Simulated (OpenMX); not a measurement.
The system is CuO.

```
CELL_PARAMETERS angstrom
0.00000 2.32725 2.32725
2.32725 0.00000 2.32725
2.32725 2.32725 0.00000
ATOMIC_POSITIONS crystal
Cu 0.00000 0.00000 0.00000
O 0.25000 0.25000 0.25000
```

Measurements of this composition are mostly on another form, of space group No. 15.

| Property | Result |
| --- | --- |
| Program | OpenMX 3.8.5 |
| Task | single point |
| Functional | PBE |
| Potentials or basis | OpenMX 2013 PBE set, Cu6.0H-s3p2d2, O6.0-s2p2d1, grid cutoff 500 Ry |
| k mesh | 11 × 11 × 11 |
| Occupations | fermi-dirac, width 0.05 eV |
| Spin | no spin polarisation |

On this cell: pressure -7.1 GPa; largest force zero by symmetry; band gap on the k mesh none (metal or under the smearing width).

The same run follows on a disturbed copy (atoms moved at random, drawn with an rms of 0.05 Å):

```
CELL_PARAMETERS angstrom
0.00000 2.32725 2.32725
2.32725 0.00000 2.32725
2.32725 2.32725 0.00000
ATOMIC_POSITIONS crystal
Cu 0.00319 0.99960 0.00189
O 0.24052 0.23968 0.27071
```

**Question.** What does the disturbed cell give?

**Answer.** The energy (extrapolated to zero smearing) moves by +2.5 meV/atom; pressure -6.8 GPa; largest force 0.222 eV/Å; band gap on the k mesh none (metal or under the smearing width).

Forces on the atoms (eV/Å):
```
Cu   0.050  0.033 -0.214
O   -0.075 -0.066  0.164
```

The forces don't sum to zero, so they hold noise of the program's grid.

Caveats: the basis of atomic orbitals isn't converged, which shifts pressures, moduli and gaps; an odd number of electrons without spin polarisation forces a metal; a magnetic or distorted state may lie lower; the run has no spin polarisation; semilocal functionals often make such compounds metallic where correlation or magnetic order opens a gap, which also shifts bond lengths.

Time and hardware: two timed runs behind this (PBE single point; inputs of 2 atoms) took 2.2 min of wall time each, on one thread of Arm Neoverse N1. Launch command: `openmx CuO.dat -nt 1 > CuO.std`. The hosts were shared, so the times are rough.
